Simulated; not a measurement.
Computed with DFT PBE, scalar-relativistic, plane waves, PAW. Cutoff 420 eV, Γ-centred meshes of about 0.25 Å⁻¹ or finer for metals and 0.3 Å⁻¹ for insulators (2π included), Gaussian smearing. No spin polarisation.

Temperature and zero-point effects are left out.

Compare these two cells of B2P5, each relaxed at this level.

1.

```yaml
crystal:
  lattice:
    - [4.55262, 0.00000, 0.00000]
    - [0.00000, 4.55262, 0.00000]
    - [0.00000, 0.00000, 4.82321]
  atoms:
    - { symbol: B, position: [0.50000, 0.00000, 0.50000] }
    - { symbol: B, position: [0.00000, 0.50000, 0.50000] }
    - { symbol: P, position: [0.00000, 0.00000, 0.00000] }
    - { symbol: P, position: [0.71451, 0.28549, 0.73443] }
    - { symbol: P, position: [0.28549, 0.71451, 0.73443] }
    - { symbol: P, position: [0.71451, 0.71451, 0.26557] }
    - { symbol: P, position: [0.28549, 0.28549, 0.26557] }
```

2.

```yaml
crystal:
  lattice:
    - [4.62661, 0.00000, 0.00000]
    - [0.00000, 3.24300, 0.00000]
    - [-2.08703, 0.00000, 16.25405]
  atoms:
    - { symbol: B, position: [0.01504, 0.00000, 0.21263] }
    - { symbol: B, position: [0.88821, 0.00000, 0.03856] }
    - { symbol: B, position: [0.56583, 0.50000, 0.31120] }
    - { symbol: B, position: [0.47390, 0.50000, 0.11420] }
    - { symbol: P, position: [0.31768, 0.00000, 0.30835] }
    - { symbol: P, position: [0.13320, 0.00000, 0.42895] }
    - { symbol: P, position: [0.23422, 0.00000, 0.11379] }
    - { symbol: P, position: [0.76932, 0.50000, 0.21257] }
    - { symbol: P, position: [0.80993, 0.50000, 0.42037] }
    - { symbol: P, position: [0.67275, 0.50000, 0.01064] }
    - { symbol: P, position: [0.08540, 0.00000, 0.77740] }
    - { symbol: P, position: [0.40960, 0.50000, 0.77624] }
    - { symbol: P, position: [0.84997, 0.00000, 0.64724] }
    - { symbol: P, position: [0.52493, 0.50000, 0.64586] }
```

Problem. Which is lower in energy, and by how much?

Solution. Cell 2 is lower, by 138 meV/atom. Cell 1 has space group P-42m (No. 111), 14.3 Å³/atom and no gap on its mesh; cell 2 has space group Pm (No. 6), 17.4 Å³/atom and no gap. Counting P atoms around B (those within 1.25 times the shortest such distance or 1.15 times the sum of covalent radii, 1.27 where that leaves under three; a slash parts the counts of unlike sites), cell 1 has B 4 and cell 2 has B 3/4. Cell 1 holds P–P units of three or more atoms (shortest 2.24 Å); cell 2 holds P–P nets (shortest 2.20 Å). Both come from trial cells of a structure search.

Weakly bound directions are ill-defined at this level, which has no dispersion term (Pm), and this can change margins and order among such cells. The zero gap of Pm may come from the functional, which often closes small gaps, or the cell may be a true semimetal. In P-42m an odd number of electrons in the primitive cell allows no gap without spin; a larger cell or a magnetic state could open one. Cells relaxed within their symmetry can be saddle points.

Timing: of two of the runs behind this (PBE cell relaxation; inputs of 7 to 14 atoms), the shorter needed 55 s of wall time and the longer 4.1 min, on 1 to 4 threads of Arm Neoverse V2. Launch command of the longer: `dft run input.yaml --threads 4 --pin off --max-ram 10240MiB --backend cpu --events-out ev --progress --plain --runs-dir out`. The hosts were shared with other jobs. The program was a development build.
